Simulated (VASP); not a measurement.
Crystal: ZrB.

```
CELL_PARAMETERS angstrom
3.30629 0.00000 0.00000
0.00000 3.35484 0.00000
0.00000 0.00000 2.94334
ATOMIC_POSITIONS crystal
Zr 0.00000 0.50000 0.14302
B 0.50000 0.00000 0.76847
```

The cell was built by a generator and needn't be a form met in nature.

```yaml
Program: VASP 6.6.1
Task: relaxation of cell and atoms
Functional: PBE
Potentials_or_basis: VASP PAW PBE potentials, release 64 (Zr_sv, B)
Cutoff: 600 eV
k_mesh: 8 × 8 × 9
Occupations: gaussian, width 0.05 eV
Spin: no spin polarisation
```

At the start: pressure -16.2 GPa; volume 16.32 Å³/atom.

Task: Where does the relaxation end?

Result: Over 15 steps the energy falls by 197.4 meV/atom and the volume is 13.73 Å³/atom (-15.9 %); space group P4/mmm (No. 123, to 0.05 Å).

Step by step:
| step | energy change (eV) | largest force (eV/Å) | pressure (GPa) | volume (Å³) |
| --- | --- | --- | --- | --- |
| 1 | 0.0000 | 0.2144 | -16.16 | 32.65 |
| 2 | -0.1229 | 1.1735 | 18.40 | 25.47 |
| 3 | -0.2582 | 0.7508 | 0.27 | 28.18 |
| 4 | -0.3117 | 0.6199 | 0.53 | 27.82 |
| 5 | -0.3505 | 0.2424 | 4.26 | 26.85 |
| 6 | -0.3575 | 0.3747 | 2.75 | 27.14 |
| 7 | -0.3880 | 0.1107 | -2.10 | 27.85 |
| 8 | -0.3882 | 0.0950 | -2.41 | 27.90 |
| 9 | -0.3938 | 0.0037 | 0.92 | 27.29 |
| 10 | -0.3944 | 0.0261 | 0.10 | 27.43 |
| 11 | -0.3947 | 0.0135 | 0.13 | 27.43 |
| 12 | -0.3947 | 0.0098 | 0.15 | 27.42 |
| 13 | -0.3948 | 0.0064 | -0.16 | 27.48 |
| 14 | -0.3948 | 0.0074 | -0.07 | 27.46 |
| 15 | -0.3948 | 0.0050 | -0.04 | 27.45 |

Final structure:
```cif
data_structure
_symmetry_space_group_name_H-M 'P 1'
_symmetry_Int_Tables_number 1
_cell_length_a 3.1654
_cell_length_b 3.2133
_cell_length_c 2.6989
_cell_angle_alpha 90.000
_cell_angle_beta 90.000
_cell_angle_gamma 90.000
_cell_volume 27.45
loop_
_atom_site_label
_atom_site_type_symbol
_atom_site_fract_x
_atom_site_fract_y
_atom_site_fract_z
_atom_site_occupancy
Zr1 Zr 0.00000 0.50000 0.20534 1
B1 B 0.50000 0.00000 0.70615 1
```

Caveat: the volume moved by over 15 % at a fixed basis, so the end points are rough.

Time and hardware: the PBE cell relaxation behind this (2 atoms in its input) took 11 min on one MPI rank of AMD EPYC 7R43 (Zen 3). The command was `mpirun -np 1 vasp_std > vasp.out`. The host was shared with other jobs.
